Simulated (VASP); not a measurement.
# PbO: convergence, self-consistent run

PbO, Pmm2 (no. 25), 4 atoms in the cell. LDA, spin-orbit coupling; PAW potentials Pb_d, O (LDA set). VASP 6.6.1. The cell is changed on purpose: last atom moved by 0.04 Å along z, cell strained by +1.5% along z.

Wanted: energy within 2 meV/atom.

What the run is for: energy.

Caution: the series after EDIFF ran at its loose choice, so their scatter is partly unfinished convergence.

POSCAR:
```
PbO
1.0
    3.9900000000      0.0000000000      0.0000000000
    0.0000000000      3.9900000000      0.0000000000
    0.0000000000      0.0000000000      5.0851500000
Pb O
2 2
Direct
    0.5000000000      0.0000000000      0.7600000000
    0.0000000000      0.5000000000      0.2400000000
    0.5000000000      0.5000000000      0.0000000000
    0.0000000000      0.0000000000      0.0079840300
```

The series start from Plane-wave cutoff (eV): 520; k-point mesh: 6 × 6 × 5; Precision mode (PREC): Accurate; Electronic threshold (eV): 1e-6; Bands in all (NBANDS): 64; Electronic algorithm: ALGO=Normal; Density mixing: defaults; Delay and inner steps: defaults. Each series keeps the choices made before it, and each single choice may use up half of a tolerance.

## Plane-wave cutoff (eV)

| Plane-wave cutoff (eV) | Energy less reference (meV/atom) | SCF iterations | Time (s) |
|---|---|---|---|
| 400 | -5.9 | 15 | 82 |
| 460 | 1.0 | 14 | 79 |
| 520 | 2.7 | 14 | 111 |
| 600 | 1.6 | 14 | 136 |
| 720 (reference) | 0.0 | 14 | 188 |

Chosen: 720; the next looser run is off by more than half of the tolerance, so convergence isn't shown beyond this value.

## k-point mesh

| k-point mesh | Energy less reference (meV/atom) | SCF iterations | Time (s) |
|---|---|---|---|
| 2 × 2 × 2 | -2.2 | 15 | 23 |
| 3 × 3 × 2 | -1.1 | 14 | 24 |
| 3 × 3 × 3 | -1.5 | 14 | 30 |
| 4 × 4 × 3 | 1.0 | 14 | 71 |
| 5 × 5 × 4 | 0.1 | 14 | 89 |
| 6 × 6 × 5 | 0.0 | 14 | 188 |
| 7 × 7 × 6 | 0.0 | 14 | 197 |
| 9 × 9 × 7 (reference) | 0.0 | 14 | 368 |

Chosen: 5 × 5 × 4, the loosest value from which every tighter one stays within half of the tolerance.

## Precision mode (PREC)

| Precision mode (PREC) | Energy less reference (meV/atom) | SCF iterations | Time (s) |
|---|---|---|---|
| Low | -0.2 | 14 | 50 |
| Normal | 0.0 | 14 | 52 |
| Accurate (reference) | 0.0 | 14 | 89 |

Chosen: Low.

## Electronic threshold (eV)

| Electronic threshold (eV) | Energy less reference (meV/atom) | SCF iterations |
|---|---|---|
| 0.001 | 0.0 | 10 |
| 0.0001 | 0.0 | 11 |
| 1e-5 | 0.0 | 13 |
| 1e-6 | 0.0 | 14 |
| 1e-7 | 0.0 | 15 |
| 1e-8 (reference) | 0.0 | 17 |

Chosen: 0.001.

## Bands in all (NBANDS)

| Bands in all (NBANDS) | Energy less reference (meV/atom) | SCF iterations | Time (s) |
|---|---|---|---|
| 42 | 0.0 | 11 | 29 |
| 44 | 0.0 | 11 | 30 |
| 48 | 0.0 | 11 | 34 |
| 52 | 0.1 | 10 | 30 |
| 64 | 0.0 | 10 | 37 |
| 88 (reference) | 0.0 | 10 | 50 |

Chosen: 42.

## Electronic algorithm

| Electronic algorithm | Energy less reference (meV/atom) | SCF iterations | Time (s) |
|---|---|---|---|
| ALGO=Normal | 0.0 | 11 | 29 |
| ALGO=Fast | 0.1 | 13 | 31 |
| ALGO=VeryFast (reports convergence, but is far off) | 118.2 | 25 | 54 |
| ALGO=All ISEARCH=1 | 0.1 | 14 | 32 |
| ALGO=All ISEARCH=0 | 0.1 | 14 | 32 |
| ALGO=Damped TIME=0.4 | 0.1 | 20 | 38 |
| ALGO=Damped TIME=0.1 | 0.3 | 34 | 62 |

Chosen: ALGO=Normal; no other choice that stays within half of the tolerance saves 30 % of the time.

All of these runs have EDIFF = 0.001, as chosen above, so part of the differences may be unfinished self-consistency or another electronic state.

## Density mixing

| Density mixing | Energy less reference (meV/atom) | SCF iterations | Time (s) |
|---|---|---|---|
| defaults | 0.0 | 11 | 29 |
| MIXPRE=0 | -0.2 | 11 | 27 |
| AMIX=0.2 | 0.0 | 13 | 31 |
| MAXMIX=-10 | 0.0 | 11 | 27 |
| AMIX=0.8 | 0.0 | 13 | 32 |
| INIMIX=0 | -0.1 | 11 | 28 |
| BMIX=0.5 | -0.1 | 11 | 33 |

Chosen: defaults.

## Delay and inner steps

| Delay and inner steps | Energy less reference (meV/atom) | SCF iterations | Time (s) |
|---|---|---|---|
| defaults | 0.0 | 11 | 29 |
| NELMDL=-2 | -1.9 | 13 | 36 |
| NELMDL=-8 | 0.0 | 14 | 33 |
| NELMDL=-12 | 0.0 | 18 | 39 |
| NRMM=2 | 0.2 | 14 | 29 |
| NRMM=6 | 0.0 | 11 | 29 |
| WEIMIN=0.001 | 0.0 | 11 | 28 |

Chosen: defaults.

## All choices together

| Input | Energy less reference (meV/atom) |
|---|---|
| the program's defaults (naive) | -4.9 |
| chosen settings | -0.2 |
| reference settings throughout | 0.0 |

The chosen settings stay within the tolerance of the reference run, but the reference itself isn't shown to be converged in: Plane-wave cutoff (eV).

## The input

INCAR:
```
ALGO = Normal
EDIFF = 0.001
EFERMI = MIDGAP
ENCUT = 720
GGA = CA
GGA_COMPAT = F
ISIF = 2
ISMEAR = 0
KPAR = 8
LASPH = T
LCHARG = F
LORBIT = 11
LREAL = F
LSORBIT = T
LWAVE = F
MAGMOM = 0 0 0 0 0 0 0 0 0 0 0 0
NBANDS = 42
NELM = 200
PREC = Low
SIGMA = 0.03
```

KPOINTS:
```
Automatic mesh
0
Gamma
  5 5 4
  0 0 0
```

Commands:
```
cat potpaw_LDA.64/Pb_d/POTCAR potpaw_LDA.64/O/POTCAR > POTCAR
mpirun -np 8 vasp_ncl > vasp.out
```

The chosen input took VASP 6.6.1 29 s on 8 cores (AMD EPYC 7R43 (Zen 3)), a shared host.

## An input that fails: one k point for a small cell

It runs to its end, but against the unchanged starting input it is off by 943.6 meV/atom in the energy.

k mesh: 6 × 6 × 5 becomes 1 × 1 × 1.

Changes against the starting input:
```
- NELM = 200
- KPAR = 8
+ NELM = 79
```
